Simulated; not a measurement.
Level of theory: DFT PBE, scalar-relativistic, plane waves, PAW. All cells share a 420 eV cutoff and Γ-centred k meshes spaced at most about 0.3 Å⁻¹ (about 0.25 or finer for metals, 2π included). No spin polarisation.

Each guess is relaxed in cell and atoms at zero pressure, on a coarse mesh first where it starts far from rest and then on a converged one. The steps can't lower the symmetry of the start, but it can rise. Energies are static (0 K, no zero-point motion).

Two unrelaxed guesses for Zn₂CdO₃:

A.

```
Zn Cd O
1.0
    -1.68025    1.68025    7.12872
     1.68025   -1.68025    7.12872
     1.68025    1.68025   -7.12872
Zn Cd O
2 1 3
Direct
  0.66667 0.66667 0.00000
  0.33333 0.33333 0.00000
  0.00000 0.00000 0.00000
  0.50000 0.50000 0.00000
  0.83333 0.83333 0.00000
  0.16667 0.16667 0.00000
```

B.

```
Zn Cd O
1.0
     3.36051    0.00000    0.00000
    -1.68025    2.91029    0.00000
     0.00000    0.00000    8.23153
Zn Cd O
2 1 3
Direct
  0.33333 0.66667 0.33333
  0.66667 0.33333 0.66667
  0.00000 0.00000 0.00000
  0.33333 0.66667 0.83333
  0.66667 0.33333 0.16667
  0.00000 0.00000 0.50000
```

Question: Do they relax into the same structure? If not, which is lower?

Answer: No. B ends lower, by 36 meV/atom. A: I4/mmm at 13.4 Å³/atom → I4/mmm at 11.4 Å³/atom; B: P-3m1 at 13.4 Å³/atom → P-3m1 at 11.2 Å³/atom. Counting O atoms around Cd and Zn (those within 1.25 times the shortest such distance or 1.15 times the sum of covalent radii; a plus sign parts nearer from farther groups), the end of A has Zn 1+5, Cd 6 and the end of B has Zn 6, Cd 6. End of A. Conventional cell: a = 3.211 Å, c = 13.317 Å. Zn has 1 O at 2.05 Å and 5 O at 2.27–2.28 Å; Cd is surrounded by 6 O at 2.27–2.33 Å; around O on a site of symmetry 4/mmm lie 4 Cd at 2.27 Å and 2 Zn at 2.28 Å; 1 more site not described. End of B. Conventional cell: a = 3.154 Å, c = 7.817 Å. Around Zn lie 6 O at 2.18–2.19 Å; around Cd lie 6 O at 2.36 Å; around O on a site of symmetry 3m lie 3 Zn at 2.18 Å and 3 Cd at 2.36 Å; 1 more site not described.

Ends held by symmetry can be saddle points. Neither end is the lowest form computed: that has Zn and Cd ordered on zinc blende sites, space group P3m1 (No. 156) and lies 85 meV/atom below the better end. Some types were kept out of the candidates beforehand, so the set may lack a known form.
